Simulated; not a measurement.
# Structure relaxation of Cd₃Si

Level of theory: DFT PBE, scalar-relativistic, plane waves, PAW. Cutoff 420 eV, Γ-centred k mesh, Gaussian smearing, no spin polarisation in the final step.

Cd₃Si was placed on the ReO3 structure type (Pm-3m, No. 221), with Si in place of Re, Cd in place of O, at a guessed volume.

```
Cd Si
1.0
     4.78013    0.00000    0.00000
     0.00000    4.78013    0.00000
     0.00000    0.00000    4.78013
Cd Si
3 1
Direct
  0.50000 0.00000 0.00000
  0.00000 0.50000 0.00000
  0.00000 0.00000 0.50000
  0.00000 0.00000 0.00000
```

Cell and atoms relax at zero pressure; the relaxation can't lower the symmetry of the start. After a coarse first stage the cell is made exact in the group found at 0.06 Å.

The zero of energy is the elements' standard structures at the same level; no fitted shifts are applied.

(1) Which crystal results?

(2) What are its volume, energy, density and gap?

Answers

(1) It keeps Pm-3m (No. 221). The result has the ReO3 structure. Conventional cell: a = 5.406 Å. Cd has 2 Si at 2.70 Å; Si is coordinated by 6 Cd at 2.70 Å.

```xyz
4
Lattice="5.4055 0.0000 0.0000 0.0000 5.4055 0.0000 0.0000 0.0000 5.4055" Properties=species:S:1:pos:R:3 pbc="T T T"
Cd    2.7028    0.0000    0.0000
Cd    0.0000    2.7028    0.0000
Cd    0.0000    0.0000    2.7028
Si    0.0000    0.0000    0.0000
```

(2) The volume per atom is 39.49 Å³. The density is 3.84 g/cm³. The energy over the elements is 0.47 eV/atom and the gap on the 10×10×10 mesh is 0 eV (a metal).

The final run used a 10×10×10 mesh on its 4-atom cell and 0.10 eV smearing. For metals, differences of a few meV/atom aren't resolved. A structure relaxed within its symmetry needn't be a true minimum. The steps took roughly 60 core-seconds in all.